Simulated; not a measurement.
**Two states of LaTiO$_{3}$**

```xyz
5
Lattice="3.9970 0.0103 -0.0485 0.0103 3.8327 0.0503 -0.0485 0.0503 3.9446" Properties=species:S:1:pos:R:3 pbc="T T T"
O     2.0590    2.0026    3.8507
O     3.9418    1.9263    2.0052
O     1.9266    0.0310    1.9292
Ti    1.9843    2.0276    1.9600
La    0.0568    0.0459    0.0061
```

Single point with r2SCAN, with U_eff = 6.37 eV on Ti d (atomic projectors). Cutoff 500 eV, PAW datasets, 5×5×5 Γ-centred k mesh, fermi-dirac filling (width 0.1 eV).

State A: Ti4 up (collinear spin). State B: no moments (no spin polarisation).

**Question.** Which state is lower, and how do they differ?

**Answer.** State A is lower by 175.9 meV an atom at zero smearing; in free energy at this smearing B lies +170.6 meV an atom from A.

```csv
state,free energy (meV/atom),largest moment in a small sphere (μB),net moment (μB/cell),gap on mesh (eV),pressure (GPa),largest force (eV/Å)
A,0.0,0.63,1.00,0.36,15.8,2.50
B,170.6,0.00,0.00,metal,9.9,2.04
```

Origin: a strained cell with displaced atoms, so it need not be a known compound. Caveats: an odd or shifted mesh can miss the band edges, so this level's true gap may be smaller; atoms or cell far from equilibrium; odd electron count without spin polarisation, so a magnetic state may lie lower; the k mesh is coarse if the cell is a metal.

Of two timed runs behind this (inputs of 5 atoms), the shorter took 18 s of wall time and the longer 99 s, on one thread (processor not recorded). The program was a development build.
